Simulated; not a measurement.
The cell is BeZnSe2 as one 4-atom ordering (P-4m2) on the zincblende lattice; cell and atoms were relaxed with r2SCAN. The symmetry is P-4m2 (No. 115, tetragonal); conventional cell a = 3.813 Å, c = 5.466 Å, 19.87 Å³ an atom. Be is surrounded by 4 Se at 2.27 Å; Se is surrounded by 2 Be at 2.27 Å and 2 Zn at 2.43 Å; Zn is surrounded by 4 Se at 2.43 Å.

The questions ask for values computed with an electronic-structure code on this geometry. Values at 0 K without nuclear motion; spin polarisation is off, and the phase may be a hypothetical one.

Given (6×6×6 mesh): With r2SCAN the gap is 3.02 eV and direct, at Γ.

(1) What does PBE give for the gap (6×6×6 mesh)?

(2) Estimate the gap with HSE06 on 4×4×4.

(3) How does the gap change from r2SCAN to PBE0 (4×4×4)?

(4) What does G0W0@PBE with 237 empty bands, a screening cutoff of 120 eV and a 4×4×4 mesh give?

(5) Roughly how does the cost of the HSE06 run (4×4×4) compare with r2SCAN's (6×6×6)?

Answers

(1) With PBE the gap is 2.40 eV and direct, at Γ. The gap differs by -0.62 eV from r2SCAN's.

(2) With HSE06 the gap is 3.52 eV and direct, at Γ. The gap differs by +0.50 eV from r2SCAN's.

(3) With PBE0 the gap is 4.18 eV and direct, at Γ. The gap differs by +1.16 eV from r2SCAN's.

(4) 3.65 eV (PBE's gap over the path plus the quasiparticle shift read on the mesh). G0W0 moves the gap on the mesh from 2.40 eV (PBE) to 3.65 eV (direct at Γ). Renormalisation factors Z lie between 0.76 and 0.81. The G0W0 figures hold for the stated bands, cutoff and mesh and aren't extrapolated.

(5) About 7 times as much (2.7 core-minutes against 22 core-seconds, on a shared machine).

Spin-orbit coupling is left out.

The meshes of the hybrids are coarse, so their gaps aren't converged to the digits shown.

With a shallow d shell on the cation, G0W0 converges slowly in bands and cutoff, so these values are in doubt.
